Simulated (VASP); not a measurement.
Wanted: the native input for a VASP 6.6.1 run.

| Property | Result |
| --- | --- |
| Task | single point |
| Functional | PBEsol |
| Potentials or basis | VASP PAW PBE potentials, release 64 (N) |
| Cutoff | 520 eV |
| k mesh | 1 × 1 × 1 |
| Occupations | gaussian, width 0.02 eV |
| Spin | no spin polarisation |
| Further INCAR settings | ALGO = Normal; EDIFF = 1e-06; NBANDS = 12 |

The structure of N2 lies in POSCAR:

```
N
1.0
   10.0000000000      0.0000000000      0.0000000000
    0.0000000000     10.5000000000      0.0000000000
    0.0000000000      0.0000000000     11.0000000000
N
2
Direct
    0.5000000000      0.5000000000      0.4500000000
    0.5000000000      0.5000000000      0.5500000000
```

The input as run:

INCAR

```
  ALGO = Normal
  EDIFF = 1E-6
  ENCUT = 520
  GGA = PS
  ISIF = 2
  ISMEAR = 0
  LASPH = T
  LCHARG = T
  LELF = T
  LREAL = F
  LVHAR = T
  LWAVE = F
  NBANDS = 12
  NELM = 100
  PREC = Accurate
  SIGMA = 0.02
```

KPOINTS

```
k-points
0
Gamma
  1 1 1
```

Potentials or basis: VASP PAW PBE potentials, release 64 (N).

Run with:

```console
$ cat potpaw_PBE.64/N/POTCAR > POTCAR
$ mpirun -np 1 vasp_std > vasp.out
```

It gave:

```
Largest force                   : 1.863 eV/Å
Gap between the frontier levels : 8.19 eV
```

Caveat: the standard files for N, O and F lose accuracy on very short bonds; the PAW data sets were made with another functional, which shifts forces and pressure a little.

It took 60 s on 1 thread of Intel(R) Xeon(R) 6975P-C (Granite Rapids), on a shared host, peak memory 0.83 GiB.
